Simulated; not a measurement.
**GdAl, relaxed from a CsCl-type start to space group P4/mmm (read at 0.02 Å)**

The computed numbers are results of PBE+U (U_eff = 6 eV on Gd 4f), scalar-relativistic (collinear spin) in a plane-wave PAW code at 420 eV, Γ-centred 8×8×4 mesh, 0.05 eV Gaussian smearing; PAW files: the program's generated set soft_2.

```xyz
4
Lattice="3.6286 0.0000 0.0000 0.0000 3.6286 0.0000 0.0000 0.0000 7.3420" Properties=species:S:1:pos:R:3 pbc="T T T"
Gd    0.0000    0.0000    0.0000
Al    1.8143    1.8143    1.8355
Gd    0.0000    0.0000    3.6710
Al    1.8143    1.8143    5.5065
```

This is a trial structure made by placing the elements on a prototype's sites, so it needn't be the stable form.

Magnetic state: antiferromagnetic, site spin moments Gd 7.22, -7.22 μB.

The run above is the reference. The same cell was run again with other input settings; several of them aren't fit for production, so the rows show the settings' effect and aren't properties of the material.

| keys changed | outcome | ΔE (meV/atom) | P (GPa) | gap on the mesh (eV) | cell moment (μB) | largest force component (eV/Å) | SCF iterations | rough core-seconds | new warnings |
| --- | --- | --- | --- | --- | --- | --- | --- | --- | --- |
| none (reference) | converged | 0.0 | 0.0 | metal | 0.00 | 0.000 | – | – | – |
| crystal.symmetry: {"detect": false}; basis.ecutwfc: 420 → "22.0 Ry" | converged | 145.9 | 0.1 | metal | 0.00 | 0.000 | 9 | 70 | cutoff below recommended |
| scf.n_extra_bands: 8; scf.occupations.width: 0.05 → null; scf.occupations.method: "gaussian" → "tetrahedron" | converged | 1.0 | -0.1 | metal | 0.00 | 0.000 | 15 | 50 | anti translation declined; band table not solved further; tetrahedron derivatives may miss energy slope |
| hamiltonian.pseudopotentials: {"kind": "nc"} | refused | – | – | – | – | – | 0 | 0.1 | – |
| basis.xc_grid: 3; scf.eigensolver.kind: "davidson" | converged | 0.0 | 0.0 | metal | 0.00 | 0.000 | 12 | 40 | anti translation declined |
| scf.algorithm: "density_mixing" | converged | 0.0 | 0.0 | metal | 0.00 | 0.000 | 9 | 30 | anti translation declined |

ΔE is the energy with the smearing extrapolated to zero. It is left out where the change alters the Hamiltonian or the spin treatment. The varied runs start from atomic densities (corrected by the program's trained start where that serves), with the default search for lower states unless a row changes it, while the reference went on from a saved state, so a magnet may end in another state whatever the setting.

Q: What happens with these changes: hamiltonian.xc: "pbe" → "pbesol"; scf.occupations.method: "gaussian" → "methfessel_paxton"; scf.occupations.width: 0.05 → 0.005?

A: outcome converged, P (GPa) -2.5, gap on the mesh (eV) metal, cell moment (μB) 0.00, largest force component (eV/Å) 0.000, SCF iterations 13, rough core-seconds 50.

3 further runs (cut off, refused for memory, with changed atoms or starts, or in doubt) are left out.

Of the reference: Spin–orbit coupling, which matters for such heavy elements, is left out. The run wasn't fully tested for a lower electronic state. Site moments are of spin, integrated over atomic spheres.

Hardware for the timed runs behind this: 2 threads of Arm Neoverse V2. The hosts were shared with other jobs. The program was a development build.
